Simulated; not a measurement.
## A plane-wave run on KRhO2

Input file of the program:

```yaml
crystal:
  lattice:
    - [1.699038, 2.942816, 0.0]
    - [-1.699038, 2.942816, 0.0]
    - [0.0, -1.961877, 5.578932]
  atoms:
    - { symbol: O, position: [0.25, 0.25, 0.75] }
    - { symbol: O, position: [0.75, 0.75, 0.25] }
    - { symbol: K, position: [0.5, 0.5, 0.5] }
    - { symbol: Rh, position: [0.0, 0.0, 0.0] }
  symmetry: { tolerance: 0.0003 }
kpoints:
  mp_grid: { grid: [10, 10, 10], shift: [0, 0, 0] }
  band_path:
    path:
      - [0.0, 0.0, 0.0]
      - [0.0, 0.0, 0.5]
      - [0.31272272, -0.31272272, 0.5]
      - [0.31272272, -0.37455456, 0.18727728]
      - [0.5, 0.0, 0.0]
      - [0.0, 0.0, 0.0]
      - [0.34363864, -0.34363864, 0.0]
      - [0.31272272, -0.34363864, 0.34363864]
      - [0.0, -0.5, 0.5]
      - [0.0, 0.0, 0.0]
    npoints: 6
magnetization:
  spin_polarized: false
scf:
  occupations: { method: fermi_dirac }
  lower_state_search: "off"
  max_iter: 200
hamiltonian:
  pseudopotentials: { kind: paw }
  xc: pbe
basis:
  ecutwfc: 420
  fft_grid_basis: typed
output:
  forces: true
  stress: true
  eigenvalues: true
  bader: true
  populations: true
  elf: true
  write_potential: true
  volumetric_format: npy
  dos:
    e_range: [-12, 8]
    de: 0.05
    projected: { site_lists: { K: [K], O: [O], Rh: [Rh] } }
checkpoint:
  read: saved_state
```

The saved state is an earlier solution for the same cell, perhaps on another mesh. 

Parts of the output:

```
SCF iter   1: F=—  Δρ=1.62e-3  dr2=1.81e-3
SCF iter   2: F=—  Δρ=5.09e-3  dr2=2.11e-2  recentre
SCF iter   3: F=—  Δρ=5.67e-4  dr2=9.83e-5
SCF iter   4: F=—  Δρ=1.38e-4  dr2=2.00e-6
SCF iter   5: F=—  Δρ=3.13e-5  dr2=1.95e-7
SCF iter   6: F=-9072.0707 eV  Δρ=4.56e-6  dr2=4.15e-9
Free energy (F): -9072.0707 eV
Harris-Foulkes:  -9072.0707 eV  (|F-HF|=1.00e-8)
Internal energy: -9072.0542 eV  (E = F + TS)
E sigma→0 (E₀):  -9072.0625 eV
Entropy (-TS):   -0.0165 eV (-4.117 meV/atom)
Fermi energy:    9.2203 eV
--- Per-component energies (eV) ---
  E_band       = -319.3451
  E_kinetic    = 1167.2811
  E_local      = -3281.3341  (includes V_loc(G=0)·N_el)
  E_nonlocal   = 466.7054
  E_hartree    = 1162.2841
  E_xc         = -500.4367
  E_vxc        = -625.9571  (∫ρ·V_xc dr)
  E_paw        = -4684.0520  (= ΣΔE_a)
  E_vpaw       = -370.6134  (= ΣTr[D̂ρ^β])
  E_aug_tail   = 0.0054  (compensation charges beyond the density's cutoff)
  E_ewald      = -3402.5073
  E_smearing   = -0.0165  (= −TS)
--- Forces (eV/Å), atoms counted from 1 ---
  atom   1  O      0.0000     0.0000     4.7172
  atom   2  O      0.0000     0.0000    -4.7172
  atom   3  K      0.0000     0.0000     0.0000
  atom   4  Rh     0.0000     0.0000     0.0000
--- Stress (GPa, compression-positive) ---
       -8.8643       0.0000       0.0000
        0.0000      -8.8643       0.0000
        0.0000       0.0000     -10.9144
  P = ⅓ Tr σ = -9.5476 GPa (-95.476 kbar)
--- Löwdin populations: 4 sites ---
  site symbol       q [e]
     0      O      6.7558
     1      O      6.7558
     2      K      8.1475
     3     Rh     16.1641
  spilling = 0.0047 (of n_electrons = 38.0000)
```

Origin: a known structure type with other elements, at an estimated volume, so it need not be a known compound. Caveats: atoms or cell far from equilibrium.

Time and hardware: the run behind this (4 atoms in its input) took 30 s (wall time) on one thread (processor not recorded). The program was a development build.
